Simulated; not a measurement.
KH, CsCl type, relaxed with r2SCAN in a plane-wave code. It is cubic, Pm-3m (No. 221); conventional cell a = 3.364 Å, 19.04 Å³ an atom. K has 8 H at 2.91 Å; H has 8 K at 2.91 Å.

The axes x, y and z are those of this cell:
```
CELL_PARAMETERS angstrom
3.36441 0.00000 0.00000
0.00000 3.36441 0.00000
0.00000 0.00000 3.36441
ATOMIC_POSITIONS crystal
K 0.00000 0.00000 0.00000
H 0.50000 0.50000 0.50000
```

Unstrained: The PBE gap is indirect, 2.251 eV (R to X), below the direct gap of 3.646 eV at R. r2SCAN gives an indirect gap of 2.809 eV, from R to X; the least direct gap is 4.152 eV at R. HSE06 gives an indirect gap of 3.195 eV, from R to X; the least direct gap is 4.713 eV at R. Meshes: PBE 8×8×8, r2SCAN 8×8×8, HSE06 6×6×6. Strains are changes of length per length, and xy shears are angles. After each strain the atoms were relaxed again with r2SCAN within the symmetry that the strain leaves, so tilts or polar shifts that break it weren't tested; points keep the names that they have in the unstrained zone. Note: simulated data, non-magnetic, for a generated structure that need not be the stable one.

(1) Apply isotropic +0.75 % on every length. How far does the gap move, against the unstrained cell?

(2) Estimate what biaxial -5.89 % in x and y, z held does to the gap.

(3) Apply xy shear, engineering strain (angle) -5.93 %. How far does the gap move, against the unstrained cell?

(4) Order the strained cells by their HSE06 gap, smallest first.
A. biaxial -5.89 % in x and y, z held
B. xy shear, engineering strain (angle) -5.93 %
C. isotropic +0.75 % on every length

## Answers

(1) PBE: the gap goes from 2.251 to 2.225 eV (-0.026 eV). r2SCAN: the gap goes from 2.809 to 2.779 eV (-0.030 eV). HSE06: the gap goes from 3.195 to 3.162 eV (-0.033 eV). The r2SCAN energy rises by 0.5 meV an atom.

(2) PBE: the gap goes from 2.251 to 2.198 eV (-0.053 eV). r2SCAN: the gap goes from 2.809 to 2.782 eV (-0.027 eV). HSE06: the gap goes from 3.195 to 3.183 eV (-0.012 eV). The r2SCAN energy rises by 25.7 meV an atom.

(3) PBE: the gap goes from 2.251 to 2.254 eV (+0.003 eV). r2SCAN: the gap goes from 2.809 to 2.810 eV (+0.001 eV). HSE06: the gap goes from 3.195 to 3.200 eV (+0.005 eV). The r2SCAN energy rises by 1.3 meV an atom.

(4) C (3.16 eV), A (3.18 eV), B (3.20 eV).

The meshes of the hybrids are coarse, so their gaps aren't converged to the digits shown.

Time and hardware: 15 timed runs behind this (inputs of 2 atoms) needed 0.38 to 50 s of wall time each (median 3.4 s), on 2 to 4 threads of Intel Xeon at 2.5 GHz (Skylake/Cascade Lake), where recorded. For example: PBE single point (3 runs), 0.38 to 0.71 s each on 4 threads; r2SCAN single point (4 runs), 0.92 to 3.4 s each on 2 to 4 threads; PBE band structure, 1.6 s on 2 threads; r2SCAN relaxation, 6.3 s on 2 threads; PBE relaxation, 6.6 s on 2 threads; HSE06 single point (4 runs), 10 to 50 s each on 2 to 4 threads. This isn't a like-for-like benchmark. Some hosts were shared, so the times are rough. The program was a development build.
